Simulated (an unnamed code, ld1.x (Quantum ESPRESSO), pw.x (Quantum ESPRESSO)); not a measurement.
# From atom to crystal: ultrasoft potential for N

* Element: nitrogen (N)
* Generator: ld1.x (Quantum ESPRESSO) 7.5
* Type: ultrasoft
* Functional: LDA (PW92)
* Relativity: scalar-relativistic
* Frozen core: [He]
* Valence charge: 5
* Reference configuration: 2s2 2p3
* Partial waves: 2s (bound): rcut 0.75, rcutus 1.00 bohr; 2s channel at 1.85 Ry: rcut 0.75, rcutus 1.00 bohr; 2p (bound): rcut 1.95, rcutus 2.20 bohr; 2p channel at 0.4 Ry: rcut 1.95, rcutus 2.20 bohr; 3d channel at -0.15 Ry: rcut 1.70, rcutus 2.05 bohr; 3d channel at 1.8 Ry: rcut 1.70, rcutus 2.05 bohr
* Local potential: all-electron potential smoothed inside 1.00 bohr (lloc = -1)
* Core correction: Bessel-smoothed model core inside 0.70 bohr
* Augmentation charge: PSQ, radius 0.55 bohr

Crystal test: diamond N in pw.x 7.5, no spin, 11³ k-points, Fermi–Dirac smearing 0.01 Ry, cutoffs 45/900 Ry. The lattice is a test structure that the element need not adopt, and mesh and smearing are coarse. Spin polarisation is left out.

pw.x input:

```
&control
  calculation='scf', prefix='x', pseudo_dir='./', outdir='./tmp', tstress=.true., disk_io='none'
/
&system
  ibrav=0, nat=2, ntyp=1, ecutwfc=45, ecutrho=900, nbnd=12,
  occupations='smearing', smearing='fd', degauss=0.01
/
&electrons
  conv_thr=1e-09, mixing_beta=0.4, electron_maxstep=70
/
ATOMIC_SPECIES
N 1.0 N.UPF
CELL_PARAMETERS angstrom
  0.00000000 2.04935534 2.04935534
  2.04935534 0.00000000 2.04935534
  2.04935534 2.04935534 0.00000000
ATOMIC_POSITIONS crystal
N 0.0000 0.0000 0.0000
N 0.2500 0.2500 0.2500
K_POINTS automatic
11 11 11 0 0 0
```

```bash
pw.x < N.scf.in > N.scf.out
```

**Question.** How does the run end?

**Answer.** It converges; the pressure is -7.12 GPa against -1.25 GPa from all-electron LAPW. The largest radius (2.20 bohr) exceeds half the bond length (1.68 bohr), so the spheres overlap, which is one possible source of error among others. This is a poor potential for the solid. The log shows:

```
     number of electrons       =        10.00
     number of Kohn-Sham states=           12
     kinetic-energy cutoff     =      45.0000  Ry
     charge density cutoff     =     900.0000  Ry
     scf convergence threshold =      1.0E-09
     Exchange-correlation= PW
     number of k points=    56  Fermi-Dirac smearing, width (Ry)=  0.0100
     iteration #  1     ecut=    45.00 Ry     beta= 0.40
     total energy              =     -40.53515344 Ry
     estimated scf accuracy    <       0.00947409 Ry
     iteration #  2     ecut=    45.00 Ry     beta= 0.40
     total energy              =     -40.53450011 Ry
     estimated scf accuracy    <       0.00257953 Ry
     iteration #  3     ecut=    45.00 Ry     beta= 0.40
     total energy              =     -40.53459772 Ry
     estimated scf accuracy    <       0.00008053 Ry
     iteration #  4     ecut=    45.00 Ry     beta= 0.40
     total energy              =     -40.53461132 Ry
     estimated scf accuracy    <       0.00000019 Ry
     iteration #  5     ecut=    45.00 Ry     beta= 0.40
     total energy              =     -40.53461225 Ry
     estimated scf accuracy    <       0.00000004 Ry
     iteration #  6     ecut=    45.00 Ry     beta= 0.40
     total energy              =     -40.53461234 Ry
     estimated scf accuracy    <          6.1E-09 Ry
     iteration #  7     ecut=    45.00 Ry     beta= 0.40
     the Fermi energy is     7.3409 ev
!    total energy              =     -40.53461239 Ry
     estimated scf accuracy    <          7.2E-10 Ry
     smearing contrib. (-TS)   =      -0.00401640 Ry
     The total energy is F=E-TS. E is the sum of the following terms:
     one-electron contribution =      -1.32749987 Ry
     hartree contribution      =       6.34513536 Ry
     xc contribution           =     -10.77423805 Ry
     ewald contribution        =     -34.77399342 Ry
     convergence has been achieved in   7 iterations
          total   stress  (Ry/bohr**3)                   (kbar)     P=      -71.19
     Message from routine punch:
     Nothing written, as per user request (disk_io='none')
```

Cost: one of the runs behind this took 2 s of wall time on one thread of Arm Neoverse V1. The host was shared with other jobs, which can slow a run.
